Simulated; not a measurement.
The calculation used DFT PBE, scalar-relativistic, plane waves, PAW. All cells share a 420 eV cutoff and Γ-centred k meshes spaced at most about 0.3 Å⁻¹ (about 0.25 or finer for metals, 2π included). No spin polarisation.

Each guess is relaxed in cell and atoms at zero pressure, on a coarse mesh first where it starts far from rest and then on a converged one. The steps can't lower the symmetry of the start, but it can rise. Energies are static (0 K, no zero-point motion).

Two unrelaxed guesses for Be₃TeO₂:

A.

```
Be Te O
1.0
     4.85780    0.00000    0.00000
    -2.42890    4.20698    0.00000
     0.00000    0.00000    3.71033
Be Te O
3 1 2
Direct
  0.50000 0.00000 0.50000
  0.00000 0.50000 0.50000
  0.50000 0.50000 0.50000
  0.00000 0.00000 0.00000
  0.33333 0.66667 0.00000
  0.66667 0.33333 0.00000
```

B.

```
Be Te O
1.0
     2.48165    1.43278    3.90001
    -2.48165    1.43278    3.90001
     0.00000   -2.86556    3.90001
Be Te O
3 1 2
Direct
  0.00000 0.50000 0.50000
  0.50000 0.00000 0.50000
  0.50000 0.50000 0.00000
  0.50000 0.50000 0.50000
  0.12676 0.12676 0.12676
  0.87324 0.87324 0.87324
```

Problem. Do they relax into the same structure? If not, which is lower?

Solution. No. A ends lower, by 0.81 eV/atom. A: P6/mmm at 12.6 Å³/atom → P6/mmm at 10.3 Å³/atom; B: R-3m at 13.9 Å³/atom → R-3m at 11.7 Å³/atom. The shortest distance is 2.01 Å (Be–O) in the end of A and 2.01 Å (Be–Be) in the end of B. The end of A holds Te–Te chains (shortest 2.70 Å); in the end of B the shortest Te–Te distance is 4.01 Å. End of A. Conventional cell: a = 5.152 Å, c = 2.699 Å. Around Be lie 4 O at 2.01 Å, 6 Be at 2.58–2.70 Å and 4 Te at 2.91 Å; Te is surrounded by 2 Te at 2.70 Å, 12 Be at 2.91 Å and 6 O at 2.97 Å; O is surrounded by 6 Be at 2.01 Å, 2 O at 2.70 Å, 3 Te at 2.97 Å and 3 O at 2.97 Å. End of B. Conventional cell: a = 4.015 Å, c = 15.057 Å. Around Be lie 4 Be at 2.01 Å, 4 O at 2.39 Å and 2 Te at 2.76 Å; Te has 6 O at 2.62 Å and 6 Be at 2.76 Å; O has 6 Be at 2.39 Å, 1 O at 2.59 Å and 3 Te at 2.62 Å.

Ends held by symmetry can be saddle points. Neither end is the lowest form computed: that has space group P6/mmm (No. 191) and lies 0.95 eV/atom below the better end. Spin–orbit coupling, which can matter for Te, is left out. Some structure types and database cells were kept out of the candidates from the start, so a known form may be missing.
